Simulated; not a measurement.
# What DFT gives for YRh

```
Y Rh
1.0
     3.37656    0.00000    0.00000
     0.00000    3.37656    0.00000
     0.00000    0.00000    3.37656
Y Rh
1 1
Direct
  0.00000 0.00000 0.00000
  0.50000 0.50000 0.50000
```

Single point with PBE, no spin polarisation. Cutoff 420 eV, PAW datasets, 10×10×10 Γ-centred k mesh, fermi-dirac filling (width 0.1 eV).

Describe some of the short contacts.

Y–Rh at 2.92 Å: least valence density 0.22 e/Å³ and ELF 0.16 there. Y–Y at 3.38 Å: least valence density 0.10 e/Å³ and ELF 0.09 there. Rh–Rh at 3.38 Å: least valence density 0.19 e/Å³ and ELF 0.39 there. Both are smooth PAW fields, read partly inside the augmentation spheres.

Is the cell too large or too small?

The pressure is 6.1 GPa (compression positive), so with the atoms held at these fractions the cell would first expand.

What happens at the Fermi level?

It is a metal, with about 0.79 states/eV a cell as the mean within 0.25 eV of the Fermi level, mostly Rh d (47 %) and Y d (36 %).

Give the Bader charges.

Bader charges in e: Y +1.49, Rh -1.49. In the mean Y gives up most and Rh takes most.

What is the formation energy?

-0.81 eV an atom against the elements' usual phases (free molecules for gases, crystals otherwise, with no correction for O₂ or N₂), so it is bound against them; other compounds may still compete. Relaxing would lower it.

Origin: a known structure type with other elements, at an estimated volume, so it need not be a known compound.

Timing: the run behind this (2 atoms in its input) took 14 s on one thread (processor not recorded). Command: `dft run input.yaml --threads 1 --pin off --max-ram 2560MiB --backend cpu --events-out ev --progress --plain --runs-dir out`. The program was a development build.
